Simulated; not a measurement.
# What BaTiO3 (model cell, started as cubic perovskite with Ti in the octahedra) distorts into

Which phase does BaTiO3 (model cell, started as cubic perovskite with Ti in the octahedra) fall into along its unstable mode, and how much energy does it gain?

Main program and level: unnamed code; DFT PBEsol, scalar-relativistic, plane waves, PAW; PAW set soft_1.

## (1) Set-up

Symmetry: Pm-3m, No. 221, cubic system. Conventional cell: a = 3.970 Å, b = 3.970 Å, c = 3.970 Å, α = 90.00°, β = 90.00°, γ = 90.00°. Nearest to Ba lie 12 O at 2.81 Å. Ti has 6 O at 1.99 Å nearest. Nearest to O lie 2 Ti at 1.99 Å and 4 Ba at 2.81 Å. Farther neighbours and most contacts between anions are not listed.

## (2) The dispersion

The cell comes from relaxations at this level that are not shown. Stability and thermal properties need the whole zone. Linear response on a 4×4×4 q mesh gives force constants as far as a supercell of that size would, and the tensors from the zone-centre run are typed in so that the long-range dipole term is interpolated apart.

File input.yaml:

```yaml
crystal:
  lattice:
    - [3.9701498195, 0.0, 0.0]
    - [0.0, 3.9701498195, 0.0]
    - [0.0, 0.0, 3.9701498195]
  atoms:
    - { symbol: Ba, position: [0.0, 0.0, 0.0] }
    - { symbol: Ti, position: [0.5, 0.5, 0.5] }
    - { symbol: O, position: [0.5, 0.5, 0.0] }
    - { symbol: O, position: [0.5, 0.0, 0.5] }
    - { symbol: O, position: [0.0, 0.5, 0.5] }
kpoints:
  mp_grid: { grid: [8, 8, 8] }
hamiltonian:
  xc: pbesol
  pseudopotentials: { kind: paw, paw: { folder: soft_1 }, xc_functional: pbe }
scf:
  occupations: { method: fixed }
output:
  eigenvalues: true
phonons:
  method: dfpt
  qmesh: [4, 4, 4]
  temperatures: { t_max: 1000, t_step: 50 }
  qpath:
    path:
      - [[0.0, 0.0, 0.0], [0.0, 0.5, 0.0], [0.5, 0.5, 0.0], [0.0, 0.0, 0.0], [0.5, 0.5, 0.5], [0.0, 0.5, 0.0]]
      - [[0.5, 0.5, 0.5], [0.5, 0.5, 0.0]]
    npoints: 10
  non_analytic_term:
    high_frequency_dielectric_tensor: [[6.7286, 0.0, 0.0], [0.0, 6.7286, 0.0], [0.0, 0.0, 6.7286]]
    born_effective_charges:
      - { species: Ba, tensor: [[2.7775, 0.0, 0.0], [0.0, 2.7775, 0.0], [0.0, 0.0, 2.7775]] }
      - { species: Ti, tensor: [[7.3419, 0.0, 0.0], [0.0, 7.3419, 0.0], [0.0, 0.0, 7.3419]] }
      - { species: O, tensor: [[-2.157, 0.0, 0.0], [0.0, -2.157, 0.0], [0.0, 0.0, -5.8054]] }
      - { species: O, tensor: [[-2.157, 0.0, 0.0], [0.0, -5.8054, 0.0], [0.0, 0.0, -2.157]] }
      - { species: O, tensor: [[-5.8054, 0.0, 0.0], [0.0, -2.157, 0.0], [0.0, 0.0, -2.157]] }
    source: "zone-centre run at this cell"
```

Command:

```console
$ dft run input.yaml --threads 4 --pin off --max-ram 16384MiB --backend cpu --events-out ev --progress --plain --runs-dir out
```

Numbers of over 12 decimals in the logs are rounded to 6 here.

The log of the run:

```text
Engine: dft, aarch64-unknown-linux-gnu
Pseudopotentials: kind: paw
Pseudopotential: Ba, paw, valence charge 10, recommended cutoff 420 eV (normal), soft_1/Ba.paw
Pseudopotential: Ti, paw, valence charge 12, recommended cutoff 420 eV (normal), soft_1/Ti.paw
Pseudopotential: O, paw, valence charge 6, recommended cutoff 420 eV (normal), soft_1/O.paw
Functional definition: PBEsol
  exchange = pbesol_x
  correlation = pbesol_c
Crystal: 5 atoms, lattice volume = 62.578 Å³
Basis set: ecut = 420 eV, 1237 PW (Γ), exchange–correlation on 54×54×54 points (8 copies of the dense FFT grid, shifted against one another)
Bands: 25, of which v1, the nominal top of the filled ones, is band 20 counted from 1 (19 counted from 0)
Symmetry: 48 space group operations
k-points: 35 of 512
Non-local potential: Ba, projectors of the file, l = 0: 3, l = 1: 2, l = 2: 2, l = 3: 2
Non-local potential: Ti, projectors of the file, l = 0: 3, l = 1: 2, l = 2: 3, l = 3: 1
Non-local potential: O, projectors of the file, l = 0: 2, l = 1: 2, l = 2: 1
PAW form: soft (Blöchl's): semilocal exchange-correlation on the pseudo side does not see the compensation charge
PAW frozen core: Ba, regenerated for the run's functional, and the local potential with it (the file was generated under x = pbe(κ = 0.804, μ = 0.219515), c = pbe(β = 0.066725))
PAW frozen core: Ti, regenerated for the run's functional, and the local potential with it (the file was generated under x = pbe(κ = 0.804, μ = 0.219515), c = pbe(β = 0.066725))
PAW frozen core: O, regenerated for the run's functional, and the local potential with it (the file was generated under x = pbe(κ = 0.804, μ = 0.219515), c = pbe(β = 0.066725))
PAW one-centre angular grid: Ba, 194 points (default); XC on 64 Gauss nodes
PAW one-centre angular grid: Ti, 590 points (default); XC on 64 Gauss nodes
PAW one-centre angular grid: O, 110 points (default); XC on 64 Gauss nodes
Initial density: superposition of atomic densities (chi_scale 0.1, normalization cell, long waves kept (reshape's long-wave potential 0.00 eV rms))
Initial wavefunctions: pseudopotential atomic-orbital guess
Functional: x = pbesol(κ = 0.804, μ = 0.123457), c = pbesol(β = 0.046)
SCF iter   1: F=—  HF=-10028.074330 eV  |F-HF|=—  |Δ(HF+E_count)|=         —  Δρ=5.64e-2  dr2=2.12e0  ethr=3.10e-3  ⟨swp⟩=4.6  Hψ=3362  notcnv=0  defer=80
preconditioner: auto → Resta (q_TF=auto, 2.532 Å⁻¹)  ε∞=5.9  [insulator: Δε(μ)=2.222 eV  Ē_g=11.632 eV  n_scr=18 (ndim 8)  ℏωp=25.7 eV  f_vac=0.000  ε∞_Penn≈5.9]
SCF iter   2: F=—  HF=-10027.687008 eV  |F-HF|=—  |Δ(HF+E_count)|=   3.87e-1  Δρ=2.34e-2  dr2=4.49e-1  ethr=3.10e-3  ⟨swp⟩=2.6  Hψ=1675  notcnv=0  defer=41
SCF iter   3: F=—  HF=-10027.628895 eV  |F-HF|=—  |Δ(HF+E_count)|=   5.81e-2  Δρ=8.75e-3  dr2=4.90e-2  ethr=1.12e-3  ⟨swp⟩=2.0  Hψ=1435  notcnv=0  defer=72
SCF iter   4: F=—  HF=-10027.632284 eV  |F-HF|=—  |Δ(HF+E_count)|=   3.39e-3  Δρ=9.79e-3  dr2=5.97e-2  ethr=1.23e-4  ⟨swp⟩=2.4  Hψ=1655  notcnv=0  defer=75
SCF iter   5: F=—  HF=-10027.621994 eV  |F-HF|=—  |Δ(HF+E_count)|=   1.03e-2  Δρ=1.41e-3  dr2=9.00e-4  ethr=1.23e-4  ⟨swp⟩=2.0  Hψ=1335  notcnv=0  defer=80
SCF iter   6: F=—  HF=-10027.622450 eV  |F-HF|=—  |Δ(HF+E_count)|=   4.56e-4  Δρ=1.87e-4  dr2=2.13e-5  ethr=2.25e-6  ⟨swp⟩=2.1  Hψ=1421  notcnv=0  defer=97
SCF iter   7: F=—  HF=-10027.622461 eV  |F-HF|=—  |Δ(HF+E_count)|=   1.07e-5  Δρ=6.04e-5  dr2=2.00e-6  ethr=5.31e-8  ⟨swp⟩=2.0  Hψ=1357  notcnv=0  defer=39
SCF iter   8: F=—  HF=-10027.622460 eV  |F-HF|=—  |Δ(HF+E_count)|=   2.87e-7  Δρ=9.33e-6  dr2=4.91e-8  ethr=5.01e-9  ⟨swp⟩=2.3  Hψ=1336  notcnv=0  defer=36
SCF iter   9: F=—  HF=-10027.622460 eV  |F-HF|=—  |Δ(HF+E_count)|=   2.27e-8  Δρ=1.96e-6  dr2=2.82e-9  ethr=1.23e-10  ⟨swp⟩=2.1  Hψ=1452  notcnv=0  defer=36
SCF iter  10: F=—  HF=-10027.622460 eV  |F-HF|=—  |Δ(HF+E_count)|=  3.87e-10  Δρ=4.08e-7  dr2=1.06e-10  ethr=7.05e-12  ⟨swp⟩=2.6  Hψ=1479  notcnv=0  defer=36
SCF iter  11: F=-10027.622460 eV  HF=-10027.622460 eV  |F-HF|=0.00e0  |Δ(HF+E_count)|=  3.64e-12  Δρ=6.69e-8  dr2=2.64e-12  ethr=1.00e-12  ⟨swp⟩=10.7  Hψ=5077  notcnv=0
SCF 1 converged in 11 iterations: F = -10027.622460 eV  dr2 = 2.64e-12
  greatest PAW one-centre occupation: 0.998 electrons in one spin orbital (limit 2), on the Ti atom at site 1 (counted from 0), in its partial waves of l = 0
NSCF: frozen V_eff on 35 k-points
NSCF: frozen V_eff on 125 k-points
DFPT response loops at q = (0, 0, 0) (fractional): preconditioner auto → none (the input reference at scf.mixing.eps_inf says where Resta's filter doesn't serve); β = 0.50; Broyden in place of MSR1
NSCF: frozen V_eff on 400 k-points
DFPT response loops at q = (0, 0, 0.25) (fractional): preconditioner auto → Resta (q_TF=auto, 2.532 Å⁻¹)  ε∞=5.7 (no band partly filled); β = 1.00, the filter's whole step (`scf.mixing.beta` (0.50) is not read by the response loops at its default; to damp them type it under 1.00, their step now; it binds the ground state too); Broyden in place of MSR1
NSCF: frozen V_eff on 250 k-points
DFPT response loops at q = (0, 0, -0.5) (fractional): mixed as the last ones told, above
NSCF: frozen V_eff on 640 k-points
DFPT response loops at q = (0, 0.25, 0.25) (fractional): mixed as the last ones told, above
NSCF: frozen V_eff on 400 k-points
DFPT response loops at q = (0, 0.25, -0.5) (fractional): mixed as the last ones told, above
NSCF: frozen V_eff on 250 k-points
DFPT response loops at q = (0, -0.5, -0.5) (fractional): mixed as the last ones told, above
NSCF: frozen V_eff on 1024 k-points
DFPT response loops at q = (0.25, 0.25, 0.25) (fractional): mixed as the last ones told, above
NSCF: frozen V_eff on 640 k-points
DFPT response loops at q = (0.25, 0.25, -0.5) (fractional): mixed as the last ones told, above
NSCF: frozen V_eff on 400 k-points
DFPT response loops at q = (0.25, -0.5, -0.5) (fractional): mixed as the last ones told, above
NSCF: frozen V_eff on 250 k-points
DFPT response loops at q = (-0.5, -0.5, -0.5) (fractional): mixed as the last ones told, above
SCF converged after 11 iterations
Free energy (F): -10027.622460 eV
Harris-Foulkes:  -10027.622460 eV  (|F-HF|=0.00e0)
Internal energy: -10027.622460 eV  (E = F + TS)
E sigma→0 (E₀):  -10027.622460 eV
Fermi energy:    10.471432 eV
--- Per-component energies (eV) ---
  E_band       = -131.058695
  E_kinetic    = 945.867596
  E_local      = -2139.799686  (includes V_loc(G=0)·N_el)
  E_nonlocal   = 310.760499
  E_hartree    = 821.911242
  E_xc         = -527.765352
  E_vxc        = -550.532329  (∫ρ·V_xc dr)
  E_paw        = -6595.139449  (= ΣΔE_a)
  E_vpaw       = -341.179415  (= ΣTr[D̂ρ^β])
  E_aug_tail   = 0.002221  (compensation charges beyond the density's cutoff)
  E_ewald      = -2843.856218
  E_core_change = 0.396686  (= ΣΔE_core)
  E_smearing   = -0.000000  (= −TS)
  E_closure    = -0.000000  (closes the sum)
  Σ components = -10027.622460   (vs F -10027.622460, Δ=0.00e0)
--- Band table (eV; the first three rows and the last of 35) ---
  k-point 0: bands = [... 16 lower, 9.3053, 10.4000, 10.4000, 10.4000, 12.2916, 12.2916, 12.2916, 14.6519, ... 1 higher]
  k-point 1: bands = [... 16 lower, 9.1666, 9.9915, 10.2784, 10.2784, 12.3116, 12.6274, 12.6274, 14.6536, ... 1 higher]
  k-point 2: bands = [... 16 lower, 8.8657, 9.2606, 10.0533, 10.0533, 12.3609, 13.3059, 13.3059, 14.6564, ... 1 higher]
  k-point 34: bands = [... 16 lower, 8.1407, 10.4714, 10.4714, 10.4714, 14.8521, 14.8521, 14.8521, 17.3389, ... 1 higher]
--- Phonons (Γ-DFPT): 4 representative perturbations + reference (Σ response iterations 12) ---
  ASR residual: 1.170e-4 → 0.000e0 eV/Å²; symmetrization residual: 4.756e-6 eV/Å²
  ASR residual per site (eV/Å²): 1.70e-5 9.22e-5 1.17e-4 1.17e-4 1.17e-4
  Γ frequencies (cm⁻¹): -187.83 -187.83 -187.83 0.00 0.00 0.00 172.22 172.22 172.22 280.11 280.11 280.11 466.98 466.98 466.98
--- Phonons (arbitrary-q DFPT): 10 irreducible q on the 4×4×4 mesh ---
  q = [0.0000, 0.0000, 0.0000] (star 1, of the zone-centre solve; hermiticity 1.54e-6, symmetrization 4.66e-13): -187.83 -187.83 -187.83 -0.00 -0.00 -0.00 172.22 172.22 172.22 280.11 280.11 280.11 466.98 466.98 466.98
  q = [0.0000, 0.0000, 0.2500] (star 6, 9 solved perturbations in 1560 linear systems a pass and spin channel, the states on 200 of 512 k-point pairs; hermiticity 1.71e-7, symmetrization 4.98e-14): -164.86 -164.86 83.58 83.58 116.94 181.23 181.23 227.57 303.64 303.65 303.65 453.41 453.41 482.96 664.63
  q = [0.0000, 0.0000, -0.5000] (star 3, 9 solved perturbations in 975 linear systems a pass and spin channel, the states on 125 of 512 k-point pairs; hermiticity 2.56e-7, symmetrization 2.04e-13): -149.96 -149.96 107.84 107.84 151.01 197.43 197.43 275.87 322.03 332.51 332.51 434.18 434.18 520.93 657.61
  q = [0.0000, 0.2500, 0.2500] (star 12, 9 solved perturbations in 2460 linear systems a pass and spin channel, the states on 320 of 512 k-point pairs; hermiticity 5.47e-7, symmetrization 1.82e-14): -144.32 83.30 102.25 121.28 210.14 216.97 242.66 256.29 285.11 317.67 351.79 437.60 457.15 481.50 687.98
  q = [0.0000, 0.2500, -0.5000] (star 12, 15 solved perturbations on 200 of 512 k-point pairs; hermiticity 3.58e-7, symmetrization 3.56e-14): -132.14 106.93 107.37 109.27 237.25 249.71 255.77 288.66 308.58 339.38 394.42 412.94 438.82 499.44 693.02
  q = [0.0000, -0.5000, -0.5000] (star 3, 9 solved perturbations in 975 linear systems a pass and spin channel, the states on 125 of 512 k-point pairs; hermiticity 3.88e-7, symmetrization 2.60e-14): -122.97 106.89 107.84 107.84 202.14 279.05 279.05 346.03 346.03 353.51 397.61 440.22 440.22 463.54 714.25
  q = [0.2500, 0.2500, 0.2500] (star 8, 4 solved perturbations in 1376 linear systems a pass and spin channel, the states on 512 of 512 k-point pairs; hermiticity 3.09e-7, symmetrization 2.85e-13): 102.37 102.37 109.58 210.56 210.56 242.96 247.53 247.53 288.36 364.50 364.50 442.36 442.36 472.01 710.89
  q = [0.2500, 0.2500, -0.5000] (star 12, 9 solved perturbations in 2460 linear systems a pass and spin channel, the states on 320 of 512 k-point pairs; hermiticity 2.13e-7, symmetrization 2.08e-13): 106.56 109.66 120.27 219.19 228.86 231.19 231.37 290.54 352.54 376.37 397.94 416.74 427.64 478.13 719.65
  q = [0.2500, -0.5000, -0.5000] (star 6, 9 solved perturbations in 1560 linear systems a pass and spin channel, the states on 200 of 512 k-point pairs; hermiticity 1.86e-7, symmetrization 1.42e-13): 119.88 120.01 120.01 190.63 224.41 224.41 244.08 378.38 378.38 380.58 386.82 430.45 430.45 443.04 735.55
  q = [-0.5000, -0.5000, -0.5000] (star 1, 4 solved perturbations in 350 linear systems a pass and spin channel, the states on 125 of 512 k-point pairs; hermiticity 8.51e-8, symmetrization 1.16e-13): 131.50 131.50 131.50 177.83 177.83 177.83 361.60 361.60 396.66 396.66 396.66 420.29 420.29 420.29 749.35
  sum rule: each row above includes the acoustic sum rule's correction from the zone centre's row sums; it moved no ω² by more than (1.41 cm⁻¹)²
  mesh force constants: q→R imaginary residual 2.40e-18; ASR residual 1.170e-4 → 0.000e0 eV/Å²; symmetrization residual 7.105e-15 eV/Å²
  interpolated dispersion: 63 rows × 15 modes
  density of states and harmonic sums: on the 16×16×16 q-mesh, interpolated from the force constants of a 4×4×4 supercell (with the dipole–dipole term of supplied tensors)
  largest difference from the sums on the solved wave vectors: F 5.51e-2 eV, S 7.07e-5 and C_V 2.07e-5 eV/K
  zero-point energy: 0.273456 eV/cell   skipped modes (ω ≤ 0): 121, of them read as no rigid motion or as one in doubt: 118 (6.157e-1 modes/cell left out, lowest -187.83 cm⁻¹)   left out of the sums: 4.11e-2 of the cell's modes: C_V's classical limit lies that fraction below 3 k_B per atom; for a crystal, a wire or a layer, F and S can be off by more, and a phonons.interpolated_qmesh denser along its periods is the remedy for the sampling
```

Run time: 12 min. Hardware: 4 threads of Arm Neoverse V1, shared host; peak memory 2.2 GiB.

Reading the cycles: dr2 is the Hartree energy of the density residual (eV), the measure of convergence; HF is the Harris–Foulkes estimate of the energy, which meets the free energy F at convergence.

Numbers from this step:

* gap on the k-mesh: 1.820 eV
* volume per atom: 12.52 Å³
* sum-rule residual before enforcement: 1.17e-4 eV/Å²
* lowest frequency on the path: -187.8 cm⁻¹
* point group: m-3m
* highest frequency on the path or at a solved wavevector: 749.4 cm⁻¹
* highest optical mode at the zone centre (no LO-TO term): 467.0 cm⁻¹
* lowest optical zone-centre mode: -187.8 cm⁻¹
* lowest mode on the q mesh (acoustic modes at Γ apart): -187.8 cm⁻¹

Frequencies (cm⁻¹) solved at each irreducible wavevector; negative means imaginary. Frequencies by wavevector, by row:

```
q in reciprocal lattice units  star  mode 1  mode 2  mode 3  mode 4  mode 13  mode 14  mode 15
                        0 0 0     1  -187.8  -187.8  -187.8       0      467      467      467
                     0 0 0.25     6  -164.9  -164.9    83.6    83.6    453.4      483    664.6
                     0 0 -0.5     3    -150    -150   107.8   107.8    434.2    520.9    657.6
                  0 0.25 0.25    12  -144.3    83.3   102.2   121.3    457.1    481.5      688
                  0 0.25 -0.5    12  -132.1   106.9   107.4   109.3    438.8    499.4      693
                  0 -0.5 -0.5     3    -123   106.9   107.8   107.8    440.2    463.5    714.2
               0.25 0.25 0.25     8   102.4   102.4   109.6   210.6    442.4      472    710.9
               0.25 0.25 -0.5    12   106.6   109.7   120.3   219.2    427.6    478.1    719.6
               0.25 -0.5 -0.5     6   119.9     120     120   190.6    430.4      443    735.5
               -0.5 -0.5 -0.5     1   131.5   131.5   131.5   177.8    420.3    420.3    749.4
```

Interpolated from a 4×4×4 q mesh, with the LO-TO term (at Γ the limit along the path; where Γ stands inside the path, tables give the limit on arrival). Phonon branches along the path, in cm⁻¹:

```
    point  branch 1  branch 2  branch 3  branch 4  branch 12  branch 13  branch 14  branch 15
        Γ      -188      -188         0         0        450        467        467        660
  halfway      -165      -165        84        84        453        453        483        665
        X      -150      -150       108       108        434        434        521        658
  halfway      -132       107       107       109        413        439        499        693
        M      -123       107       108       108        440        440        464        714
  halfway      -144        83       102       121        438        457        482        688
        Γ      -188      -188         0         0        450        467        467        660
  halfway       102       102       110       211        442        442        472        711
        R       132       132       132       178        420        420        420        749
  halfway       107       110       120       219        417        428        478        720
        X      -150      -150       108       108        434        434        521        658
jump to R       132       132       132       178        420        420        420        749
  halfway       120       120       120       191        430        430        443        736
        M      -123       107       108       108        440        440        464        714
```

Symmetry leaves 10 wavevectors to solve. The lowest mode among them, the acoustic zeros apart, lies at Γ and is imaginary, 187.8i cm⁻¹, so the energy falls along it.

## (3) The mode frozen in, largest atomic shift 0 Å

The mode followed lies at q = (0, 0, -0.5) with frequency 150.0i cm⁻¹ and is 2-fold degenerate, one of the unstable modes though not the softest. At small amplitude the distorted cell has space group no. 63 by a symmetry search on the positions. The undistorted cell that holds it gives the zero of energy on the same k mesh.

System of this step: BaTiO3 (model cell, started as cubic perovskite with Ti in the octahedra). It takes space group Pm-3m (No. 221, cubic). Conventional cell: a = 3.970 Å, b = 3.970 Å, c = 3.970 Å, α = 90.00°, β = 90.00°, γ = 90.00°. Nearest to Ba lie 12 O at 2.81 Å. Nearest to Ti lie 6 O at 1.99 Å. Nearest to O lie 2 Ti at 1.99 Å and 4 Ba at 2.81 Å. Nearest to O lie 2 Ti at 1.99 Å and 4 Ba at 2.81 Å. Farther neighbours and most contacts between anions are not listed.

File input.yaml:

```yaml
crystal:
  lattice:
    - [3.9701498195, 0.0, 0.0]
    - [0.0, 3.9701498195, 0.0]
    - [0.0, 0.0, 7.940299639]
  atoms:
    - { symbol: Ba, position: [0.0, 0.0, 0.0] }
    - { symbol: Ba, position: [0.0, 0.0, 0.5] }
    - { symbol: Ti, position: [0.5, 0.5, 0.25] }
    - { symbol: Ti, position: [0.5, 0.5, 0.75] }
    - { symbol: O, position: [0.5, 0.5, 0.0] }
    - { symbol: O, position: [0.5, 0.5, 0.5] }
    - { symbol: O, position: [0.5, 0.0, 0.25] }
    - { symbol: O, position: [0.5, 0.0, 0.75] }
    - { symbol: O, position: [0.0, 0.5, 0.25] }
    - { symbol: O, position: [0.0, 0.5, 0.75] }
kpoints:
  mp_grid: { grid: [6, 6, 4] }
hamiltonian:
  xc: pbesol
  pseudopotentials: { kind: paw, paw: { folder: soft_1 }, xc_functional: pbe }
scf:
  occupations: { method: gaussian, width: 0.02 }
output:
  forces: true
  stress: true
  eigenvalues: true
```

The log of the run:

```text
[...]
Crystal: 10 atoms, lattice volume = 125.156 Å³
Basis set: ecut = 420 eV, 2459 PW (Γ), exchange–correlation on 54×54×108 points (8 copies of the dense FFT grid, shifted against one another)
Bands: 50, of which v1, the nominal top of the filled ones, is band 40 counted from 1 (39 counted from 0)
Symmetry: 32 space group operations
[...]
k-points: 30 of 144
[...]
k-point 0: bands = [... 36 lower, 9.8012, 10.4001, 10.4001, 10.4001, 12.2910, 12.2910, 12.2910, 12.4325, ... 4 higher]
  k-point 1: bands = [... 36 lower, 9.8698, 9.9916, 10.2786, 10.2786, 12.3110, 12.4110, 12.6269, 12.6269, ... 4 higher]
  k-point 2: bands = [... 36 lower, 10.0535, 10.0535, 10.0535, 10.0535, 12.3602, 12.3602, 13.3053, 13.3053, ... 4 higher]
  k-point 29: bands = [... 36 lower, 9.9558, 9.9558, 10.4465, 10.4465, 14.4747, 14.4747, 14.4747, 14.4747, ... 4 higher]
[key lines of the parts left out:]
SCF converged after 8 iterations
Free energy (F): -20055.244328 eV
Fermi energy:    11.381322 eV
P = ⅓ Tr σ = 0.0044 GPa (0.044 kbar)
```

Run time: 3.8 s. Hardware: 4 threads; peak memory 0.54 GiB.

This step gave:

| Item | Value |
| --- | --- |
| pressure | 0.004411 GPa |
| gap on the k-mesh | 1.819 eV |
| energy from the undistorted cell | 0 meV/atom |

At this level the gap is 1.82 eV on the k-mesh of the self-consistent run, which can miss the band edges.

(Part 1 of 3 ends here.)

[Logs are printed without paths, hosts, clocks, repeated set-up lines and the standing remarks that a program may print on its own settings, such as how far it seeks lower states.]

[Hosts, paths, dates, database ids (printed as entryN), source tags and the programs' standing remarks are cut or masked in the printed files.]
